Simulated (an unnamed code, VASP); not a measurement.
# Ga26N27 (V_Ga): VASP beside the unnamed code, part 2 of 2

One calculation is typed for both programs; each brings its own data sets. How far apart do they land? The structure shown is the start of the unnamed-code relaxation below; VASP solves that cell, so the two are compared at the walk's first step.

VASP 6.6.1 and the unnamed code.

So far: Set-up; the unnamed code: relaxation, r2SCAN.

## (3) VASP: single point, r2SCAN, start cell

Level of this step: r2SCAN; plane waves and PAW (Ga_d, N) (VASP).

The same cell, functional, mesh and smearing now go to VASP, with its own data sets.

Lines of VASP's logs that name or quote its potential files are left out.

Input file INCAR:

```
SYSTEM = Ga26N27
PREC = Accurate
ENCUT = 580
EDIFF = 1E-06
NELM = 120
ISMEAR = -1
SIGMA = 0.01
LREAL = Auto
ALGO = Normal
METAGGA = R2SCAN
LASPH = .TRUE.
NELECT = 474
NBANDS = 280
LORBIT = 11
LWAVE = .FALSE.
LCHARG = .FALSE.
ISIF = 2
ISYM = 0
GGA_COMPAT = .FALSE.
LMIXTAU = .TRUE.
KPAR = 4
```

Input file POSCAR:

```
Ga26N27
1.0
    0.0000000000      6.7472908298      6.7472908298
    6.7472908298      0.0000000000      6.7472908298
    6.7472908298      6.7472908298      0.0000000000
Ga N
26 27
Direct
    0.0060745862      0.9962694657      0.9996491925
    0.9964493156      0.0057419342      0.3303754879
    0.9940630987      0.0042639336      0.6677124365
    0.9960928763      0.3371579138      0.0035781028
    0.0052037182      0.3280578911      0.3334024065
    0.9982370702      0.3294836485      0.6662145020
    0.9988319015      0.6696034918      0.0037718101
    0.9990520640      0.6679842493      0.3382578368
    0.9997667953      0.6637562561      0.6727908452
    0.3314219820      0.9949223324      0.0027682963
    0.3357806203      0.9978744802      0.3284631648
    0.3281150992      0.0019391487      0.6652609341
    0.3319707208      0.3371680660      0.9945630030
    0.3277496192      0.3322225255      0.3364643762
    0.3309872149      0.3381105184      0.6688886123
    0.3325596238      0.6622574323      0.0058658358
    0.3277217562      0.6714729088      0.3337403199
    0.6690159227      0.0047641343      0.9956077186
    0.6727054776      0.9997067712      0.3294976541
    0.6686459964      0.0043324055      0.6610301990
    0.6654682766      0.3303637054      0.0063250571
    0.6718526168      0.3283669040      0.3319330760
    0.6670068200      0.3388705271      0.6618751307
    0.6660473238      0.6709488466      0.9943289831
    0.6721375459      0.6670178615      0.3324111198
    0.6656902175      0.6642327436      0.6729664712
    0.0793501442      0.0890341791      0.0808820182
    0.0799111841      0.0886678839      0.4182517208
    0.0880749793      0.0846070689      0.7444708738
    0.0854362165      0.4142093576      0.0882217789
    0.0812484616      0.4205656865      0.4116535170
    0.0829303959      0.4164032011      0.7451149842
    0.0776523516      0.7513858714      0.0878782336
    0.0789521326      0.7554587654      0.4144939162
    0.0771026495      0.7514632358      0.7535209506
    0.4205505693      0.0787753209      0.0867385169
    0.4189496305      0.0769809710      0.4179701263
    0.4105108361      0.0862269042      0.7529205615
    0.4204820974      0.4107043953      0.0855254375
    0.4175429178      0.4167980262      0.4213407383
    0.4125616592      0.4225916108      0.7482832188
    0.4131964325      0.7503388586      0.0892495248
    0.4182477933      0.7550023600      0.4116839736
    0.4121744668      0.7480697257      0.7554897408
    0.7459116002      0.0890663401      0.0839217568
    0.7438551452      0.0851669232      0.4173224589
    0.7559409589      0.0835568696      0.7474513293
    0.7484710719      0.4219091887      0.0844928749
    0.7559186537      0.4124846654      0.4151326911
    0.7546253198      0.4143239962      0.7524242882
    0.7512508543      0.7523721932      0.0860582439
    0.7554247517      0.7474058296      0.4179670880
    0.7534798230      0.7441067277      0.7528130368
```

Input file KPOINTS:

```
Points of the shifted mesh
8
Reciprocal
 0.2500000000  0.2500000000  0.2500000000 1
 0.2500000000  0.2500000000  0.7500000000 1
 0.2500000000  0.7500000000  0.2500000000 1
 0.2500000000  0.7500000000  0.7500000000 1
 0.7500000000  0.2500000000  0.2500000000 1
 0.7500000000  0.2500000000  0.7500000000 1
 0.7500000000  0.7500000000  0.2500000000 1
 0.7500000000  0.7500000000  0.7500000000 1
```

The projector-augmented-wave data sets are Ga_d and N (PBE family, release 64).

Run with:

```bash
$ mpirun -np 8 vasp_std
```

Numbers of over 12 decimals in the logs are rounded to 6 here.

The log of the run:

```text
[banner, memory and clock lines left out]
running    8 mpi-ranks, on    1 nodes
[...]
|                                                                             |
|           W    W    AA    RRRRR   N    N  II  N    N   GGGG   !!!           |
|           W    W   A  A   R    R  NN   N  II  NN   N  G    G  !!!           |
|           W    W  A    A  R    R  N N  N  II  N N  N  G       !!!           |
|           W WW W  AAAAAA  RRRRR   N  N N  II  N  N N  G  GGG   !            |
|           WW  WW  A    A  R   R   N   NN  II  N   NN  G    G                |
|           W    W  A    A  R    R  N    N  II  N    N   GGGG   !!!           |
|                                                                             |
|     For optimal performance we recommend to set                             |
|       NCORE = 2 up to number-of-cores-per-socket                            |
|     NCORE specifies how many cores store one orbital (NPAR=cpu/NCORE).      |
|     This setting can greatly improve the performance of VASP for DFT.       |
[...]
DAV:   5    -0.695246833761E+03   -0.42974E+02   -0.42487E+02  7528   0.475E+01BRMIX: very serious problems
 the old and the new charge density differ
 old charge density:   473.00000 new  474.00000
BRMIX: very serious problems
 the old and the new charge density differ
 old charge density:   473.00000 new  474.00000
BRMIX: very serious problems
 the old and the new charge density differ
 old charge density:   473.00000 new  474.00000
BRMIX: very serious problems
 the old and the new charge density differ
 old charge density:   473.00000 new  474.00000
    0.367E+01
DAV:   6    -0.597981037899E+03    0.97266E+02   -0.16491E+02  7056   0.593E+01    0.126E+01
DAV:   7    -0.562497559002E+03    0.35483E+02   -0.47517E+01  5328   0.221E+01    0.113E+01
DAV:   8    -0.564907189122E+03   -0.24096E+01   -0.20612E+01  5456   0.178E+01    0.880E+00
DAV:   9    -0.563746283771E+03    0.11609E+01   -0.46305E+00  5120   0.847E+00    0.678E+00
[...]
DAV:  26    -0.564801603213E+03   -0.14914E-05   -0.23295E-06  3144   0.108E-02    0.273E-03
DAV:  27    -0.564801602084E+03    0.11288E-05   -0.17555E-06  2808   0.569E-03    0.531E-03
DAV:  28    -0.564801601860E+03    0.22425E-06   -0.94486E-07  2624   0.482E-03
   1 F= -.56480160E+03 E0= -.56479313E+03  d E =-.169536E-01
```

OUTCAR, selected parts (step 3):

```text
  Total       13.2654382     13.5936288     13.5570397     -0.2479091     -0.9343861     -1.5201577
  in kB       34.5950447     35.4509357     35.3555147     -0.6465242     -2.4367931     -3.9644317
  external PRESSURE =      35.1338317 kB  Pullay stress =       0.0000000 kB

 POSITION                                       TOTAL-FORCE (eV/Angst)
 -----------------------------------------------------------------------------------
     13.46704      6.78591      6.76311         0.170628     -1.024184     -0.000624
      2.26788      8.95247      6.76208         0.118498      0.726650     -0.039813
      4.53402     11.21248      6.73600        -1.741616      1.695065      0.441417
      2.29905      6.74507      8.99583        -0.575308     -0.369019      0.838040
      4.46307      2.28467      2.24861         0.729529     -0.633310      0.306487
      6.71827     11.23054      8.95852         0.246322      0.126973      0.894355
      4.54346      6.76486     11.25742        -1.374560     -0.232546      0.401388
      6.78941      9.02322     11.24798        -0.452968     -0.214898     -0.042564
      9.01807     11.28523     11.22427        -0.389212      0.347211      1.119922
      6.73171      2.25488      8.94923         0.460606     -0.182039      0.957614
      8.94919      4.48185      8.99856         1.004083      1.044082     -0.729275
      4.50179      6.70260      2.22697        -1.407141      1.253402     -0.145307
      8.98558      8.95051      4.51487        -0.297506      0.136479      0.609175
      4.51182      4.48165      4.45302        -0.254329      0.966125      0.550230
[...]
-----------------------------------------------------------------------------------
    total drift:                                0.075603     -0.023324      0.035632

  FREE ENERGIE OF THE ION-ELECTRON SYSTEM (eV)
  ---------------------------------------------------
  free  energy   TOTEN  =      -564.8016018600 eV

  energy  without entropy=     -564.7846482273  energy(sigma->0) =     -564.79312504

[... 2 further parts left out ...]
```

The run ends at a pressure of 3.51 GPa, with forces up to 2.5 eV/Å.

## (4) Differences

Known differences besides the potentials themselves: VASP keeps PBE cores, the unnamed code makes them for the functional; the cutoff is 500 eV in the unnamed code and 580 eV in VASP (PREC = Accurate, projectors in real space). Total energies have different zeros and are not compared.

Forces on 9 of the 53 atoms, those with the largest forces and the largest differences (eV/Å; atoms numbered as in POSCAR):

| atom | unnamed code x, y, z | VASP x, y, z |
| --- | --- | --- |
| Ga3 | -1.715, 1.668, 0.438 | -1.742, 1.695, 0.441 |
| Ga12 | -1.397, 1.218, -0.172 | -1.407, 1.253, -0.145 |
| Ga17 | 0.620, 1.804, -0.108 | 0.637, 1.830, -0.109 |
| Ga22 | 1.570, -0.778, 0.155 | 1.597, -0.783, 0.161 |
| N35 | 0.969, -0.653, -0.517 | 0.941, -0.618, -0.475 |
| N41 | -0.936, 1.358, -0.384 | -0.905, 1.327, -0.336 |
| N43 | -1.315, -0.415, 0.296 | -1.296, -0.368, 0.256 |
| N44 | 0.776, 1.084, 1.205 | 0.744, 1.048, 1.178 |
| N47 | 0.744, -1.147, -0.856 | 0.762, -1.176, -0.863 |

The forces differ by 17 meV/Å r.m.s., which is 2.3 % of the r.m.s. force of 0.714 eV/Å (both taken over all components). The cell carries a charge of -1 e against a uniform background, so its pressure also hangs on how the neutralising background is counted, and in a defect's cell a gap may be the spacing between its levels.

## (5) What came out

```json
{"r.m.s. force difference (single point, r2SCAN, start cell)": "2.3 % of the r.m.s. force"}
```

The r.m.s. force difference is 2.3 % of the r.m.s. force (single point, r2SCAN, start cell), within the 3 % picked in this series as the mark of a large difference. VASP runs on this material, other cells and data sets included, that failed, so that no pair exists: single point, r2SCAN (timeout). How closely two codes agree says nothing of how well the functional describes the real material.

[Lines on the potential files, build, host, timing and source positions are cut from VASP's logs without a mark.]

[Logs are printed without paths, hosts, clocks, repeated set-up lines and the standing remarks that a program may print on its own settings, such as how far it seeks lower states.]

[Hosts, paths, dates, database ids (printed as entryN), source tags and the programs' standing remarks are cut or masked in the printed files.]

[VASP runs that did not converge can be left out without a line of their own.]
